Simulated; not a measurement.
Relaxing Sb3C

Level of theory: DFT PBE, scalar-relativistic, plane waves, PAW. Cutoff 420 eV, Γ-centred k mesh, Gaussian smearing, no spin polarisation in the final step.

Sb3C was placed on the Na3As structure type (P6_3/mmc, No. 194), with C in place of As, Sb in place of Na, at a guessed volume.

```xyz
8
Lattice="5.1858 0.0000 0.0000 -2.5929 4.4910 0.0000 0.0000 0.0000 9.0596" Properties=species:S:1:pos:R:3 pbc="T T T"
Sb    0.0000    0.0000    2.2649
Sb    0.0000    0.0000    6.7947
Sb    0.0000    2.9940    5.2845
Sb    2.5929    1.4970    0.7547
Sb    0.0000    2.9940    8.3050
Sb    2.5929    1.4970    3.7751
C     0.0000    2.9940    2.2649
C     2.5929    1.4970    6.7947
```

Cell and atoms relax at zero pressure; the relaxation can't lower the symmetry of the start. After a coarse first stage the cell is made exact in the group found at 0.06 Å.

The zero of energy is the elements' standard structures at the same level; no fitted shifts are applied.

Which crystal results?

It keeps P6_3/mmc (No. 194). The result has the Na3As structure. Conventional cell: a = 5.401 Å, c = 7.526 Å. Sb on Wyckoff site b (2 atoms of the primitive cell) has 3 C at 3.12 Å and 6 Sb at 3.55 Å (next Sb at 3.74 Å); around Sb on Wyckoff site f (4 atoms of the primitive cell) lie 1 C at 2.06 Å; C has 2 Sb at 2.06 Å.

```xyz
8
Lattice="5.4011 0.0000 0.0000 -2.7006 4.6775 0.0000 0.0000 0.0000 7.5258" Properties=species:S:1:pos:R:3 pbc="T T T"
Sb    0.0000    0.0000    1.8815
Sb    0.0000    0.0000    5.6444
Sb    0.0000    3.1183    3.9443
Sb    2.7006    1.5592    0.1814
Sb    0.0000    3.1183    7.3444
Sb    2.7006    1.5592    3.5815
C     0.0000    3.1183    1.8815
C     2.7006    1.5592    5.6444
```

What are its volume, energy, density and gap?

The volume per atom is 23.77 Å³ and the density is 6.59 g/cm³. The energy over the elements is 1.18 eV/atom and the gap on the 12×12×6 mesh is 0 eV (a metal).

The final run used a 12×12×6 mesh on its 8-atom cell and 0.10 eV smearing. The k mesh leaves about 4 meV/atom of noise in metals. Spin–orbit coupling is left out. Symmetry constrained the relaxation, so the result can be a saddle point. The steps took about 8 core-minutes in all.